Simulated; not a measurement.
Method: DFT PBE, scalar-relativistic, plane waves, PAW. All cells share a 420 eV cutoff and Γ-centred k meshes spaced at most about 0.3 Å⁻¹ (about 0.25 or finer for metals, 2π included). Spin is collinear.

Temperature and zero-point effects are left out.

Two forms of YbAg2F2 were relaxed alike.

1. (parallel moments up to 0.2 μB)

```yaml
crystal:
  lattice:
    - [1.79527, 1.03650, 9.76498]
    - [-1.79527, 1.03650, 9.76498]
    - [0.00000, -2.07300, 9.76498]
  atoms:
    - { symbol: Yb, position: [0.00000, 0.00000, 0.00000] }
    - { symbol: Ag, position: [0.19826, 0.19826, 0.19826] }
    - { symbol: Ag, position: [0.80174, 0.80174, 0.80174] }
    - { symbol: F, position: [0.36624, 0.36624, 0.36624] }
    - { symbol: F, position: [0.63376, 0.63376, 0.63376] }
```

2. (opposed moments near 0.4 μB on the magnetic atoms; signs in the order of the file + − 0 0 0 0 0 0 0 0)

```yaml
crystal:
  lattice:
    - [3.99962, 0.00000, 0.00000]
    - [0.00000, 3.99962, 0.00000]
    - [0.00000, 0.00000, 12.55957]
  atoms:
    - { symbol: Yb, position: [0.50000, 0.50000, 0.28481] }
    - { symbol: Yb, position: [0.50000, 0.50000, 0.78482] }
    - { symbol: Ag, position: [0.50000, 0.00000, 0.07566] }
    - { symbol: Ag, position: [0.00000, 0.50000, 0.07566] }
    - { symbol: Ag, position: [0.50000, 0.00000, 0.57566] }
    - { symbol: Ag, position: [0.00000, 0.50000, 0.57566] }
    - { symbol: F, position: [0.50000, 0.00000, 0.35209] }
    - { symbol: F, position: [0.00000, 0.50000, 0.35209] }
    - { symbol: F, position: [0.50000, 0.00000, 0.85209] }
    - { symbol: F, position: [0.00000, 0.50000, 0.85209] }
```

Question: Which would you expect to be lower, and how large is the difference?

Answer: Cell 2 is lower, by 41 meV/atom. Cell 1 has space group R-3m (No. 166), 21.8 Å³/atom and no gap on its mesh; cell 2 has space group P4mm (No. 99), 20.1 Å³/atom and no gap. Counting F atoms around Ag and Yb (those within 1.25 times the shortest such distance or 1.15 times the sum of covalent radii, 1.27 where that leaves under three; a plus sign parts nearer from farther groups; the shortest distance is added where it exceeds 1.18 times the sum of covalent radii), cell 1 has Yb 6, Ag 3 from 3.6 Å and cell 2 has Yb 4, Ag 1+1 from 2.8 Å. Their magnetic states differ too, which can make part of the margin. In cell 1, around Yb lie 6 F at 2.29 Å; around Ag lie 3 Ag at 2.78 Å; around F lie 3 Yb at 2.29 Å and 3 F at 2.83 Å. In cell 2, Yb is surrounded by 4 F at 2.17 Å and 4 Ag at 3.30 Å; Ag has 1 F at 2.81 Å, 4 Ag at 2.83 Å and 2 Yb at 3.30 Å; around F lie 2 Yb at 2.17 Å and 1 Ag at 2.81 Å. Both come from invented guesses.

Weakly bound directions are ill-defined at this level, which has no dispersion term (R-3m), and this can change margins and order among such cells. The 4f shell of Yb is treated without a Hubbard U. Another magnetic order may lie lower. Cells relaxed within their symmetry can be saddle points.
